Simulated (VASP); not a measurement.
Results of a VASP single-point calculation on CuCl (strained zincblende)

POSCAR

```
Cu Cl
 1.0000000000000000
     0.0000000000000000    2.6787561796000001    2.6787561796000001
     2.7323313032000001    0.0000000000000000    2.6787561796000001
     2.7323313032000001    2.6787561796000001    0.0000000000000000
 Cu  Cl
   1   1
Cartesian
  0.0000000000000000  0.0000000000000000  0.0000000000000000
  1.3661656516000000  1.3393780897999998  1.3393780897999998
```

- gap between bands v and c: 0.90 eV
- least direct gap: 0.90 eV

Band v is the last that the valence electrons fill when counted band by band, and c is the next. Levels in eV from the top of v:

```csv
point,v−1,v,c,c+1
Γ,0.00,0.00,0.90,7.18
X,-1.14,-1.11,3.64,4.81
K,-1.04,-0.90,4.47,5.53
L,-0.59,-0.58,3.30,7.18
W,-1.13,-0.82,5.25,5.74
```

Which of these levels of theory gave these results?
A. PBE0
B. LDA
C. r²SCAN
D. PBE with spin–orbit coupling
E. PBEsol
F. HSE06
G. PBE

C.

The INCAR was:

```
NSW = 0
IBRION = -1
LREAL = .FALSE.
ISMEAR = 0
LASPH = .TRUE.
ENCUT = 520
NELM = 120
NBANDS = 16
LWAVE = .FALSE.
SIGMA = 0.01
ISIF = 2
METAGGA = R2SCAN
PREC = Accurate
EDIFF = 1E-7
ALGO = Normal
LCHARG = .FALSE.
```

Cost: the r2SCAN single point behind this (2 atoms in its input) took 1.9 min of wall time on one MPI rank of Intel Xeon Platinum 8488C. Launch command: `mpirun -np 1 vasp_std`. The host was shared with other jobs.
